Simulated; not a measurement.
## Which functional gives which lattice for ThSi2Au2?

Starting cell:

```
Th Au Si
1.0
    -2.16878    2.16878    5.07245
     2.16878   -2.16878    5.07245
     2.16878    2.16878   -5.07245
Th Au Si
1 2 2
Direct
  0.00000 0.00000 0.00000
  0.75000 0.25000 0.50000
  0.25000 0.75000 0.50000
  0.38615 0.38615 0.00000
  0.61385 0.61385 0.00000
```

Plane waves and PAW, scalar-relativistic (no spin–orbit coupling), 8×8×8 k-mesh. No spin polarisation. In the setting of the table the starting cell (space group I4/mmm) has 5.928 × 5.928 × 5.928 Å, angles 137.1 / 137.1 / 62.3°. Each functional was followed to zero pressure with shape and atoms relaxed, then fitted over four more volumes from -4 to +6 % of it, the range differing by functional. The measured volume is 19.09 Å³/atom.

(1) What cell, stiffness and gap does each give?

## Answers

(1) 
```
       functional  V0 (Å³/atom)  against the measured volume (%)                                                   cell  B0 (GPa)  B′ from the pressures               gap on the mesh  cutoff (eV)
rPW86-PBE + rVV10         19.81                             +3.8  5.987 × 5.987 × 5.987 Å, angles 136.9 / 136.9 / 62.6°       121                    4.9  zero (metallic on this mesh)          420
           PBEsol         18.70                             -2.0  5.883 × 5.883 × 5.883 Å, angles 137.0 / 137.0 / 62.4°       144                    4.8  zero (metallic on this mesh)          420
```

The volumes span 5.9 %, from PBEsol to rPW86-PBE + rVV10; the larger cell is the softer one (121 against 144 GPa). Nearest to the measured volume is PBEsol (-2.0 %); the calculation has no thermal expansion or zero-point motion. Of 3 runs of this kind 1 is left out: 1 is in doubt (a loose fit, a gap or moment that comes and goes along the fit, no cell at zero pressure, a state that may not be the lowest or a known fault).

Caveats: the cell was built from a structure type's sites at the measured volume.

Points behind the fit for rPW86-PBE + rVV10:

```
V (Å³/atom)  E − Emin (meV/atom)  P (GPa)
     19.006                13.46     5.57
     19.402                 3.33     2.68
     19.798                 0.00     0.09
     20.194                 2.69    -2.21
     20.590                10.71    -4.24
```

The two functionals bracket the measured volume and differ mainly in the size of the cell: the angles hardly change, so the expansion is close to isotropic rather than confined to the stacking direction. PBEsol's weaker gradient enhancement of exchange generally favours shorter bonds. With rPW86 exchange, the more repulsive contribution probably outweighs the attraction from nonlocal correlation, although two total volumes can't separate these terms.

The difference in stiffness largely follows from the volume. Compressing the larger cell towards the PBEsol volume would, given its B′ of 4.9, more than make up the gap between 121 and 144 GPa, so the softer value needn't mean a different kind of bonding.

Metallic behaviour with both functionals fits a framework of covalent Au–Si bonds with broad Si p and Th d bands, the Au d shell being largely filled. The results don't show whether this arrangement is preferred over the related CaBe2Ge2-type ordering, in which Au and Si exchange places in half of the layers.

Timing: 12 of the runs behind this (inputs of 5 atoms) took 4.2 to 9.6 s of wall time each (median 7.5 s), on 8 threads of Arm Neoverse V1. Launch command: `dft run input.yaml --threads 8 --pin off --max-ram 12288MiB --backend cpu --events-out ev --progress --plain --runs-dir out`. The hosts were shared with other jobs. The program was a development build.
